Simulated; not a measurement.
# Piezoelectric tensor of LiBr

These are results of DFT PBE, scalar-relativistic, plane waves, PAW, not measurements. Cutoff 420 eV, 6×6×6 k-points (Γ-centred), fixed occupations. No spin polarisation.

The cell, relaxed at this level:
```yaml
crystal:
  lattice:
    - [4.16717, 2.40592, 4.82296]
    - [-4.16717, 2.40592, 4.82296]
    - [0.00000, -4.81183, 4.82296]
  atoms:
    - { symbol: Li, position: [0.19100, 0.19100, 0.19100] }
    - { symbol: Li, position: [0.80900, 0.80900, 0.80900] }
    - { symbol: Li, position: [0.60175, 0.00000, 0.39825] }
    - { symbol: Li, position: [0.39825, 0.60175, 0.00000] }
    - { symbol: Li, position: [0.00000, 0.39825, 0.60175] }
    - { symbol: Br, position: [0.36385, 0.36385, 0.36385] }
    - { symbol: Br, position: [0.08246, 0.50000, 0.91754] }
    - { symbol: Br, position: [0.91754, 0.08246, 0.50000] }
    - { symbol: Br, position: [0.50000, 0.91754, 0.08246] }
    - { symbol: Br, position: [0.63615, 0.63615, 0.63615] }
```

It was reached by relaxing an invented guess, and it needn't be the stable form of this composition.

(1) Give the relaxed-ion proper piezoelectric stress tensor e_iJ (C/m², Voigt columns xx yy zz yz xz xy).

(2) With the elastic constants (GPa, Voigt order)
C11 = 20.9, C12 = 14.5, C13 = 8.2, C14 = -2.6, C22 = 20.9, C23 = 8.2, C24 = 2.6, C33 = 20.9, C44 = 7.3, C55 = 7.3, C56 = -2.6, C66 = 3.2 GPa; the others vanish.
find the strain coefficients d = e·C⁻¹ (pC/N).

Results:

(1)
```
x    0.025 -0.025  0.000 -0.004  0.000  0.000
y    0.000  0.000  0.000  0.000  0.004 -0.025
z    0.000  0.000  0.000  0.000  0.000  0.000
```
Signs follow the orientation of the cell as given.

(2)
```
x     5.3  -5.3   0.0   3.2   0.0   0.0
y     0.0   0.0   0.0   0.0  -3.2 -10.6
z     0.0   0.0   0.0   0.0   0.0   0.0
```

The PBE elastic-constant run behind this (10 atoms in its input) took 7.9 min (wall time) on 4 threads of Arm Neoverse V2, with a peak memory of 1.1 GiB. Command: `dft run input.yaml --threads 4 --pin off --max-ram 8192MiB --backend cpu --events-out ev --progress --plain --runs-dir out`. The host was shared, and the program was a development build.
